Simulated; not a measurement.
# A decomposition energy, worked out: Cd2SeS

Method: DFT PBE, scalar-relativistic, plane waves, PAW. Settings: cutoff 420 eV, Γ-centred meshes spaced at most about 0.3 Å⁻¹, and about 0.25 Å⁻¹ or finer for metals (2π included), Gaussian smearing. No spin polarisation.

Formation energies are uncorrected and refer to the elements' standard structures at the same level.

Temperature and zero-point effects are left out. Weakly bound directions are ill-defined at this level, which has no dispersion term (Cd2SeS I-4m2). The reference forms of S and Se are held partly by dispersion forces, which this level lacks.

A trial structure of Cd2SeS (reached from: random cell; relaxed: space group I-4m2 (No. 119), a = 5.293 Å, c = 11.858 Å) has a formation energy of -0.211 eV/atom. At its composition the lowest mixture among the elements and 6 reference phases computed alike (others may be missing) consists of these:

| phase | source | ΔE_f (eV/atom) |
| --- | --- | --- |
| CdS (P6_3mc) | COD | -0.660 |
| CdSe (F-43m) | Materials Project | -0.633 |

Question: Write the balanced decomposition and find its energy per atom, per formula unit and per mole of formula units.

Answer: Balancing Cd, Se and S gives Cd2SeS → CdS + CdSe. The left side holds 4 atoms, and the products take 2/4 (CdS) and 2/4 (CdSe) of them. The mixture therefore lies at 2/4 × (-0.660) + 2/4 × (-0.633) = -0.647 eV/atom. The reaction energy is -0.647 − (-0.211) = -0.436 eV/atom. Times 4 atoms that is -1.744 eV per Cd2SeS, and times 96.485 it is -168 kJ per mole of Cd2SeS. Decomposition is downhill, so the trial structure is unstable against this mixture.
